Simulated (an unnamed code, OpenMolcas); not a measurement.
# Errors in the dipole moment

6 molecules with oxygen; the dipole moment in D, computed less measured. Shapes, held fixed at every level: PBE0-D4/def2-TZVP. No vibrational averaging. Dipoles are compared by magnitude; molecules under 1 D, whose direction can flip, are left out. Programs: unnamed code, OpenMolcas 26.06. Measured values: NIST CCCBDB.

Levels: A = B3LYP/6-31G* (Cartesian functions); B = B3LYP-D4/def2-TZVPP; C = wB97M-V/def2-TZVPP.

| molecule | measured | A | B | C |
| --- | --- | --- | --- | --- |
| H2O (SMILES O) | 1.85 | +0.22 | +0.09 | +0.09 |
| CHFO (formyl fluoride) | 2.02 | -0.05 | +0.07 | +0.09 |
| C2H2O (ethenone) | 1.42 | -0.01 | +0.03 | -0.02 |
| SCl2O2 (sulfuryl chloride) | 1.81 | -0.33 | +0.05 | +0.14 |
| C3H3NO (oxazole) | 1.50 | +0.05 | +0.06 | +0.07 |
| C3H6O (acetone) | 2.88 | -0.09 | +0.11 | +0.11 |

Problem. Sum up the errors.

Solution. 
| level | kind | mean error | mean absolute error | worst case |
| --- | --- | --- | --- | --- |
| B3LYP/6-31G* (Cartesian functions) | global hybrid | -0.035 | 0.125 | SCl2O2 |
| B3LYP-D4/def2-TZVPP | global hybrid | +0.068 | 0.068 | C3H6O |
| wB97M-V/def2-TZVPP | range-separated hybrid | +0.080 | 0.087 | SCl2O2 |

On this set B3LYP-D4/def2-TZVPP has the smallest mean absolute error and B3LYP/6-31G* (Cartesian functions) the largest. B3LYP/6-31G* (Cartesian functions) is too low in 4 of 6; B3LYP-D4/def2-TZVPP is too high in 6 of 6; wB97M-V/def2-TZVPP is too high in 5 of 6. The smallest two are near a tie. The largest two are near a tie. The set is small.
